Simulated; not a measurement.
Computed with DFT PBE, scalar-relativistic, plane waves, PAW. All cells share a 420 eV cutoff and Γ-centred k meshes spaced at most about 0.3 Å⁻¹ (about 0.25 or finer for metals, 2π included). Collinear spin in cells that started with moments and kept them past the coarse steps, no spin elsewhere.

These are static total energies at zero pressure.

Compare these two cells of MgTiN, each relaxed at this level.

A. (site moments Ti -0.2 μB)

Space group P4/mmm (No. 123). a = 4.122 Å, b = 4.122 Å, c = 3.786 Å, α = 90.00°, β = 90.00°, γ = 90.00°
```tsv
atom	site	symmetry	x	y	z
Mg	1d	4/mmm	0.5000	0.5000	0.5000
Ti	1b	4/mmm	0.0000	0.0000	0.5000
N	1a	4/mmm	0.0000	0.0000	0.0000
```

B. (no spin)

Space group P4mm (No. 99). a = 3.170 Å, b = 3.170 Å, c = 6.562 Å, α = 90.00°, β = 90.00°, γ = 90.00°
```
atom  site  symmetry       x       y       z
  Mg    1b       4mm  0.5000  0.5000  0.8489
  Ti    1b       4mm  0.5000  0.5000  0.3977
   N    1b       4mm  0.5000  0.5000  0.1464
```

**Question.** Which would you expect to be lower, and how large is the difference?

**Answer.** A is lower, by 167 meV/atom. A has space group P4/mmm (No. 123), 21.4 Å³/atom and no gap on its mesh; B has space group P4mm (No. 99), 22.0 Å³/atom and no gap. Counting N atoms around Mg and Ti (those within 1.25 times the shortest such distance or 1.15 times the sum of covalent radii, 1.27 where that leaves under three; the shortest distance is added where it exceeds 1.18 times the sum of covalent radii), A has Mg 8 from 3.5 Å, Ti 2 and B has Mg 1, Ti 1. Their magnetic states differ too, which can make part of the margin. Even the lower one lies +0.42 eV/atom against the reference forms of the elements (uncorrected), so neither is stable at this level. In A, around Mg lie 4 Ti at 2.91 Å; around Ti lie 2 N at 1.89 Å and 4 Mg at 2.91 Å; N is surrounded by 2 Ti at 1.89 Å. In B, Mg has 1 N at 1.95 Å, 1 Ti at 2.96 Å and 4 Mg at 3.17 Å; Ti is surrounded by 1 N at 1.65 Å, 1 Mg at 2.96 Å and 4 Ti at 3.17 Å; N is surrounded by 1 Ti at 1.65 Å and 1 Mg at 1.95 Å. Both come from invented guesses. A third cell relaxed alike, in P4/nmm, lies 1.43 eV/atom below the lower of the two.

Another magnetic order may lie lower. Cells relaxed within their symmetry can be saddle points.

Run times: 3 of the runs behind this (PBE cell relaxation; inputs of 3 to 6 atoms) took 3.5 to 4.6 min of wall time each, on one thread of Intel Xeon at 2.5 GHz (Skylake/Cascade Lake). Launch command: `dft run input.yaml --threads 1 --pin off --max-ram 2560MiB --backend cpu --events-out ev --progress --plain --runs-dir out`. The hosts were shared, so the times are rough. The program was a development build.
